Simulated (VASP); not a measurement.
The system is Si2Ge.

```
CELL_PARAMETERS angstrom
5.15543 0.00000 0.00000
0.00000 5.15543 0.00000
0.00000 0.00000 3.54732
ATOMIC_POSITIONS crystal
Si 0.19529 0.80471 0.00000
Si 0.69529 0.69529 0.50000
Si 0.80471 0.19529 0.00000
Si 0.30471 0.30471 0.50000
Ge 0.50000 0.50000 0.00000
Ge 0.00000 0.00000 0.50000
```

The cell was built by a generator and needn't be a form met in nature.

| Item | Value |
| --- | --- |
| Program | VASP 6.6.1 |
| Task | relaxation of cell and atoms |
| Functional | PBE |
| Potentials or basis | VASP PAW PBE potentials, release 64 (Si, Ge_d) |
| Cutoff | 520 eV |
| k mesh | 4 × 4 × 5 |
| Occupations | gaussian, width 0.15 eV |
| Spin | no spin polarisation |

At the start: pressure 37.6 GPa; volume 15.71 Å³/atom.

Question: Where does the relaxation end?

Answer: Over 11 steps the energy falls by 516.3 meV/atom and the volume is 21.47 Å³/atom (+36.7 %); space group P4_2/mnm (No. 136, to 0.05 Å).

Step by step:
| step | energy change (eV) | largest force (eV/Å) | pressure (GPa) | volume (Å³) |
| --- | --- | --- | --- | --- |
| 1 | 0.0000 | 0.0051 | 37.56 | 94.28 |
| 2 | -2.4493 | 0.1727 | -7.38 | 153.97 |
| 3 | -3.0891 | 0.1676 | -2.07 | 128.62 |
| 4 | -3.0753 | 0.1633 | 1.59 | 125.96 |
| 5 | -3.0838 | 0.1646 | 0.00 | 127.08 |
| 6 | -3.0892 | 0.0906 | 0.97 | 127.18 |
| 7 | -3.0911 | 0.0027 | 0.97 | 127.31 |
| 8 | -3.0930 | 0.0243 | 0.75 | 127.73 |
| 9 | -3.0943 | 0.0537 | 0.42 | 128.28 |
| 10 | -3.0955 | 0.0428 | 0.48 | 128.42 |
| 11 | -3.0975 | 0.0045 | -0.05 | 128.85 |

Final structure:
```xyz
6
Lattice="5.7043 0.0000 0.0000 0.0000 5.7043 0.0000 0.0000 0.0000 3.9597" Properties=species:S:1:pos:R:3 pbc="T T T"
Si    1.1004    4.6040    0.0000
Si    3.9526    3.9526    1.9798
Si    4.6040    1.1004    0.0000
Si    1.7518    1.7518    1.9798
Ge    2.8522    2.8522    0.0000
Ge    0.0000    0.0000    1.9798
```

Caveat: the volume moved by over 15 % at a fixed basis, so the end points are rough; the relaxation stopped at a loose force limit of 0.08 eV/Å, so its end isn't a converged minimum.

Time and hardware: the PBE cell relaxation behind this (6 atoms in its input) took 2.4 min of wall time on one MPI rank of Intel Xeon Platinum 8559C (Emerald Rapids). Launch command: `mpirun -np 1 vasp_std > vasp.out`. The host was shared with other jobs.
